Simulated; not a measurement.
input.yaml

```yaml
crystal:
  lattice:
    - [2.7396805143, 0.0, 0.0]
    - [-1.3698402571, 2.3726329236, 0.0]
    - [0.0, 0.0, 9.0621749573]
  atoms:
    - { symbol: Ag, position: [0.3333333333, 0.6666666667, 0.25] }
    - { symbol: Ag, position: [0.6666666667, 0.3333333333, 0.75] }
    - { symbol: Ag, position: [1.0, 0.0, 0.0] }
    - { symbol: Ag, position: [1.0, 0.0, 0.5] }
hamiltonian:
  xc: lda
  pseudopotentials:
    kind: paw
    paw:
      Ag: "pseudopotentials/Ag.paw"
basis:
  ecutwfc: 420
  fft_grid_basis: typed
kpoints:
  mp_grid: { grid: [14, 14, 4], shift: [0, 0, 0] }
magnetization:
  spin_polarized: false
scf:
  occupations: { method: fermi_dirac, width: 0.1 }
  lower_state_search: "off"
output:
  stress: true
```

Output

```
Warning: the record states the generating functional pbe (its physics header spells it `PBE`), which answers neither for hamiltonian.xc's functional nor for the lda family's — results may be inconsistent (PPs are generated against a specific XC)
Engine: dft, x86_64-unknown-linux-gnu
Pseudopotentials: kind: paw
Pseudopotential: Ag, paw, valence charge 19, recommended cutoff 420 eV (normal) 
Functional definition: SPW92
  exchange = slater_x
  correlation = pw_c
Crystal: 4 atoms, lattice volume = 58.906 Å³
Basis set: ecut = 420 eV, 1165 PW (Γ)
Bands: 43, of which v1, the nominal top of the filled ones, is band 38 counted from 1 (37 counted from 0)
Symmetry: 24 space group operations
Space group: P63/mmc (ITA 194), of the structure as read, at distance tolerance 3.9e-5 Å
k-points: 72 of 784
Non-local potential: Ag, projectors of the file, l = 0: 3, l = 1: 2, l = 2: 2, l = 3: 1
PAW form: soft (Blöchl's): semilocal exchange-correlation on the pseudo side does not see the compensation charge
PAW frozen core: Ag, regenerated for the run's functional, and the local potential with it (the file was generated under x = pbe(κ = 0.804, μ = 0.2195149727645171), c = pbe(β = 0.06672455060314922))
PAW one-centre angular grid: Ag, 590 points (default); XC on 64 Gauss nodes
Initial density: superposition of atomic densities (neutral atoms: chi_scale 0, normalization atom), corrected by the library's trained network
Initial wavefunctions: pseudopotential atomic-orbital guess
Functional: x = slater, c = lda
SCF iter   1: F=—  HF=-29832.416789 eV  |F-HF|=—  |Δ(HF+E_count)|=         —  Δρ=1.47e-2  dr2=1.02e-1  ethr=1.77e-3  ⟨swp⟩=5.3  Hψ=9427  notcnv=0
SCF iter   2: F=—  HF=-29832.388157 eV  |F-HF|=—  |Δ(HF+E_count)|=   2.86e-2  Δρ=4.81e-3  dr2=8.18e-3  ethr=1.34e-4  ⟨swp⟩=2.1  Hψ=5333  notcnv=0  defer=3
SCF iter   3: F=—  HF=-29832.385587 eV  |F-HF|=—  |Δ(HF+E_count)|=   2.57e-3  Δρ=1.74e-3  dr2=5.52e-4  ethr=1.08e-5  ⟨swp⟩=2.0  Hψ=4148  notcnv=0  defer=3
SCF iter   4: F=—  HF=-29832.385483 eV  |F-HF|=—  |Δ(HF+E_count)|=   1.04e-4  Δρ=1.42e-4  dr2=7.39e-6  ethr=7.27e-7  ⟨swp⟩=2.1  Hψ=5058  notcnv=0  defer=3
SCF iter   5: F=—  HF=-29832.385483 eV  |F-HF|=—  |Δ(HF+E_count)|=   1.75e-7  Δρ=3.64e-5  dr2=1.48e-6  ethr=9.73e-9  ⟨swp⟩=2.0  Hψ=5645  notcnv=0  defer=3
SCF iter   6: F=—  HF=-29832.385483 eV  |F-HF|=—  |Δ(HF+E_count)|=   2.85e-7  Δρ=1.60e-5  dr2=2.68e-7  ethr=1.94e-9  ⟨swp⟩=2.3  Hψ=4507  notcnv=0  defer=3
SCF iter   7: F=-29832.385482 eV  HF=-29832.385482 eV  |F-HF|=1.45e-8  |Δ(HF+E_count)|=   8.79e-8  Δρ=3.49e-6  dr2=1.75e-8  ethr=1.32e-10  ⟨swp⟩=4.0  Hψ=10299  notcnv=0
SCF 1 converged in 7 iterations: F = -29832.385482 eV  dr2 = 1.75e-8
SCF converged after 7 iterations
Free energy (F): -29832.385482 eV
Harris-Foulkes:  -29832.385482 eV  (|F-HF|=1.45e-8)
Internal energy: -29832.348464 eV  (E = F + TS)
E sigma→0 (E₀):  -29832.366973 eV
Entropy (-TS):   -0.037018 eV (-9.254 meV/atom)
Fermi energy:    20.529135 eV
--- Per-component energies (eV) ---
  E_band       = -722.313941
  E_kinetic    = 2120.513543
  E_local      = -7867.279460  (includes V_loc(G=0)·N_el)
  E_nonlocal   = 343.746962
  E_hartree    = 3638.818362
  E_xc         = -741.079035
  E_vxc        = -946.749646  (∫ρ·V_xc dr)
  E_paw        = -15079.753371  (= ΣΔE_a)
  E_vpaw       = -1650.180013  (= ΣTr[D̂ρ^β])
  E_aug_tail   = 0.000975  (compensation charges beyond the density's cutoff)
  E_ewald      = -12250.215671
  E_core_change = 2.899230  (= ΣΔE_core)
  E_smearing   = -0.037018  (= −TS)
  E_closure    = 0.000000  (closes the sum)
  Σ components = -29832.385482   (vs F -29832.385482, Δ=0.00e0)
--- Stress (GPa, compression-positive) ---
       15.674508      -0.000000       0.000000
       -0.000000      15.674508       0.000000
        0.000000       0.000000      13.329953
  P = ⅓ Tr σ = 14.8930 GPa (148.930 kbar)
```

Time and hardware: the run behind this (4 atoms in its input) needed 1.8 s of wall time on 2 threads (processor not recorded). The program was a development build.
